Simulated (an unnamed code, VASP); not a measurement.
One calculation of CoSi, two programs

```
Co Si
1.0
     0.00000    1.88814    1.88814
     1.88814    0.00000    1.88814
     1.88814    1.88814    0.00000
Co Si
1 1
Direct
  0.00000 0.00000 0.00000
  0.50000 0.50000 0.50000
```

Change from the starting cell: volume scaled by 0.55, PAW files, ecut 1000.

Alike in both runs: task single point; functional PBEsol; k mesh 14 × 14 × 14; occupations fermi-dirac, width 0.05 eV; no spin polarisation.

|  | VASP | unnamed code |
| --- | --- | --- |
| version | VASP 6.6.1 | unnamed code |
| potentials or method | VASP PAW PBE potentials, release 64 (Co, Si) | PAW with the unnamed code's default frozen-core files, scalar-relativistic |
| plane-wave cutoff (eV) | 520 | 1000 |
| valence electrons in the cell | 13 | 21 |

|  | VASP | unnamed code | unnamed code less VASP |
| --- | --- | --- | --- |
| pressure (GPa) | 383.1 | 370.9 | -12.24 |

The two sets of potentials don't hold the same shells in valence.

Caveats: the cell as given lies far from equilibrium; so large a pressure means that the cell lies far from this level's equilibrium, or that cutoff or potentials fall short (VASP); the potentials were made for another functional, which shifts forces and pressure (VASP). Spin polarisation is off, so any magnetic state and its effect on volume and gap are missing.

Cost of the runs:

- unnamed code: 2.9 s of wall time on 1 thread of an Intel Xeon Platinum 8488C (Sapphire Rapids), started by `dft run input.yaml --threads 1 --pin off --max-ram 2048MiB --backend cpu --events-out ev --progress --plain --runs-dir out`.

Each time is that of a single run on a shared host, so it is rough. A run may also have computed things that aren't shown. The unnamed code was a development build. These times show the scale of the cost.
